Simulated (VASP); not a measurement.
MgSe (strained zincblende), PBE single-point calculation: the unnamed code's output and VASP's

```cif
data_structure
_symmetry_space_group_name_H-M 'P 1'
_symmetry_Int_Tables_number 1
_cell_length_a 4.1211
_cell_length_b 4.1211
_cell_length_c 4.1211
_cell_angle_alpha 60.000
_cell_angle_beta 60.000
_cell_angle_gamma 60.000
_cell_volume 49.49
loop_
_atom_site_label
_atom_site_type_symbol
_atom_site_fract_x
_atom_site_fract_y
_atom_site_fract_z
_atom_site_occupancy
Mg1 Mg 0.00000 0.00000 0.00000 1
Se1 Se 0.25000 0.25000 0.25000 1
```

The unnamed code printed

```
SCF 1 converged in 6 iterations: F = -7395.334745 eV  dr2 = 4.58e-9
  greatest PAW one-centre occupation: 1.000 electrons in one spin orbital (limit 2), on the Mg atom at site 0 (counted from 0), in its partial waves of l = 0
NSCF: frozen V_eff on 6 k-points
SCF converged after 6 iterations
Free energy (F): -7395.334745 eV
Harris-Foulkes:  -7395.334745 eV  (|F-HF|=5.42e-9)
Internal energy: -7395.334745 eV  (E = F + TS)
E sigma→0 (E₀):  -7395.334745 eV
Fermi energy:    6.218828 eV
--- Per-component energies (eV) ---
  E_band       = -757.474456
  E_kinetic    = 197.099080
  E_local      = -4331.816089  (includes V_loc(G=0)·N_el)
  E_nonlocal   = -501.450118
  E_hartree    = 1911.691454
  E_xc         = -134.757501
  E_vxc        = -137.625337  (∫ρ·V_xc dr)
  E_paw        = -2202.725118  (= ΣΔE_a)
  E_vpaw       = 192.938783  (= ΣTr[D̂ρ^β])
  E_aug_tail   = -0.000614  (compensation charges beyond the density's cutoff)
  E_ewald      = -2333.375839
  E_smearing   = -0.000000  (= −TS)
  E_closure    = -0.000000  (closes the sum)
  Σ components = -7395.334745   (vs F -7395.334745, Δ=0.00e0)
--- Forces (eV/Å), atoms counted from 1 ---
  atom   1  Mg     0.00000000    -0.00000000    -0.00000000
  atom   2  Se    -0.00000000     0.00000000    -0.00000000
  max |Σ_I F_I| component: 1.76e-16 eV/Å
--- Stress (GPa, compression-positive) ---
        4.533425       0.000000      -0.000000
        0.000000       4.533425       0.000000
       -0.000000       0.000000       4.533425
  P = ⅓ Tr σ = 4.5334 GPa (45.334 kbar)
--- Band table (eV; the first three rows and the last of 29) ---
  k-point 0: bands = ["-69.4724", "-40.7659", "-40.7659", "-40.7659", "-40.7605", "-40.7605", "-36.2266", "-36.2266", "-36.2266", "-7.0598", "4.7470", "4.7470", "4.7470", "7.6621", "12.0338", "12.0338", "12.0338"]
  k-point 1: bands = ["-69.4724", "-40.7659", "-40.7659", "-40.7658", "-40.7605", "-40.7605", "-36.2270", "-36.2267", "-36.2267", "-6.9767", "3.9418", "4.6830", "4.6830", "8.4143", "11.8845", "12.2193", "12.2193"]
  k-point 2: bands = ["-69.4724", "-40.7658", "-40.7658", "-40.7657", "-40.7605", "-40.7605", "-36.2279", "-36.2268", "-36.2268", "-6.7621", "2.6659", "4.5400", "4.5400", "9.1906", "12.1755", "12.2819", "12.2819"]
  k-point 28: bands = ["-69.4723", "-40.7656", "-40.7655", "-40.7653", "-40.7606", "-40.7605", "-36.2288", "-36.2279", "-36.2276", "-6.1971", "2.1470", "2.7139", "3.2401", "9.9875", "12.2594", "12.5218", "12.5629"]
```

The two codes use different PAW datasets and cutoffs. VASP's cell holds 8 valence electrons and the unnamed code's 26. The unnamed code's stress includes a Pulay correction; VASP's doesn't.

Problem. What does VASP give for the same cell and level of theory?

Solution. gap between bands v and c 2.91 eV; least direct gap 2.91 eV; pressure 4.5 GPa.

From OUTCAR

```
k-points           NKPTS =     29   k-points in BZ     NKDIM =     29   number of bands    NBANDS=     11

   NELECT =       8.0000    total number of electrons

   dimension x,y,z NGX =    32 NGY =   32 NGZ =   32
   dimension x,y,z NGXF=    64 NGYF=   64 NGZF=   64

  energy-cutoff  :      520.00
  volume of cell :       49.49
      direct lattice vectors                 reciprocal lattice vectors
     0.000000000  2.914070656  2.914070656    -0.171581289  0.171581289  0.171581289
     2.914070656  0.000000000  2.914070656     0.171581289 -0.171581289  0.171581289
     2.914070656  2.914070656  0.000000000     0.171581289  0.171581289 -0.171581289

 k-points in reciprocal lattice and weights: KPOINTS created by Atomic Simulation Env
   0.00000000  0.00000000  0.00000000       0.002
   0.12500000  0.00000000  0.00000000       0.016
   0.25000000  0.00000000  0.00000000       0.016
   0.37500000  0.00000000  0.00000000       0.016
   0.50000000  0.00000000  0.00000000       0.008
   0.12500000  0.12500000  0.00000000       0.012
   0.25000000  0.12500000  0.00000000       0.047
   0.37500000  0.12500000  0.00000000       0.047
   ...

 E-fermi :   1.5105

 k-point     1 :       0.0000    0.0000    0.0000
  band No.  band energies     occupation
      1     -10.7673      2.00000
      2       1.0355      2.00000
      3       1.0355      2.00000
      4       1.0355      2.00000
      5       3.9450      0.00000
      6       8.3036      0.00000
      7       8.3036      0.00000
      8       8.3036      0.00000
      9      11.4719      0.00000
     10      11.4719      0.00000
     11      13.1172      0.00000

 k-point     2 :       0.1250    0.0000    0.0000
  band No.  band energies     occupation
      1     -10.6846      2.00000
      2       0.2279      2.00000
      3       0.9711      2.00000
      4       0.9711      2.00000
      5       4.6980      0.00000
      6       8.1575      0.00000
      7       8.4891      0.00000
      8       8.4891      0.00000
      9      10.9102      0.00000
     10      10.9102      0.00000
     11      12.9682      0.00000

 k-point     3 :       0.2500    0.0000    0.0000
  band No.  band energies     occupation
      1     -10.4710      2.00000
      2      -1.0512      2.00000
      3       0.8272      2.00000
      4       0.8272      2.00000
      5       5.4715      0.00000
      6       8.4563      0.00000
      7       8.5530      0.00000
      8       8.5530      0.00000
      9      10.9160      0.00000
     10      10.9160      0.00000
     11      12.1444      0.00000

 k-point     4 :       0.3750    0.0000    0.0000
  band No.  band energies     occupation
      1     -10.2331      2.00000
      2      -2.0234      2.00000
      3       0.6970      2.00000
      4       0.6970      2.00000
      5       5.5182      0.00000
      6       8.2172      0.00000
      7       8.2172      0.00000
      8       9.2365      0.00000
      9      12.2412      0.00000
     10      12.2432      0.00000
     11      12.2432      0.00000

 k-point     5 :       0.5000    0.0000    0.0000
  band No.  band energies     occupation
      1     -10.1257      2.00000
      2      -2.3865      2.00000
      3       0.6465      2.00000
      4       0.6465      2.00000
      5       5.4589      0.00000
      6       8.0520      0.00000
      7       8.0520      0.00000
      8       9.4507      0.00000
      9      13.0475      0.00000
     10      14.0883      0.00000
     11      14.0883      0.00000

 k-point     6 :       0.1250    0.1250    0.0000
  band No.  band energies     occupation
      1     -10.6571      2.00000
      2       0.2252      2.00000
      3       0.8195      2.00000
      4       0.8195      2.00000
      5       4.9735      0.00000
      6       7.7145      0.00000
      7       8.7812      0.00000
      8       8.7812      0.00000
      9       9.8695      0.00000
     10      11.7332      0.00000
     11      14.0698      0.00000

 k-point     7 :       0.2500    0.1250    0.0000
  band No.  band energies     occupation
      1     -10.4868      2.00000
      2      -0.7313      2.00000
      3       0.6250      2.00000
      4       0.6639      2.00000
      5       5.7783      0.00000
      6       7.5154      0.00000
      7       8.5670      0.00000
      8       9.1224      0.00000
      9      10.0058      0.00000
     10      11.8355      0.00000
     11      13.4152      0.00000

 k-point     8 :       0.3750    0.1250    0.0000
  band No.  band energies     occupation
      1     -10.2540      2.00000
      2      -1.7036      2.00000
      3       0.4227      2.00000
      4       0.5017      2.00000
      5       6.0119      0.00000
      6       7.6533      0.00000
      7       8.6330      0.00000
      8       8.8839      0.00000
      9      11.2896      0.00000
     10      12.8867      0.00000
     11      13.0603      0.00000

 ...

  Total        1.3914335      1.3914335      1.3914335      0.0000000     -0.0000000      0.0000000
  in kB       45.0446063     45.0446063     45.0446063      0.0000000     -0.0000000      0.0000000
  external PRESSURE =      45.0446063 kB  Pullay stress =       0.0000000 kB

 POSITION                                       TOTAL-FORCE (eV/Angst)
 -----------------------------------------------------------------------------------
      0.00000      0.00000      0.00000        -0.000000     -0.000000     -0.000000
      1.45704      1.45704      1.45704         0.000000      0.000000      0.000000
 -----------------------------------------------------------------------------------
    total drift:                               -0.000000     -0.000000     -0.000000

  FREE ENERGIE OF THE ION-ELECTRON SYSTEM (eV)
  ---------------------------------------------------
  free  energy   TOTEN  =        -7.4634198097 eV

  energy  without entropy=       -7.4634198097  energy(sigma->0) =       -7.46341981
```

Timing: the PBE single point behind this (2 atoms in its input) took 10 s on one MPI rank of Intel Xeon Platinum 8488C. The command was `mpirun -np 1 vasp_std`. The host was shared with other jobs, which can slow a run.
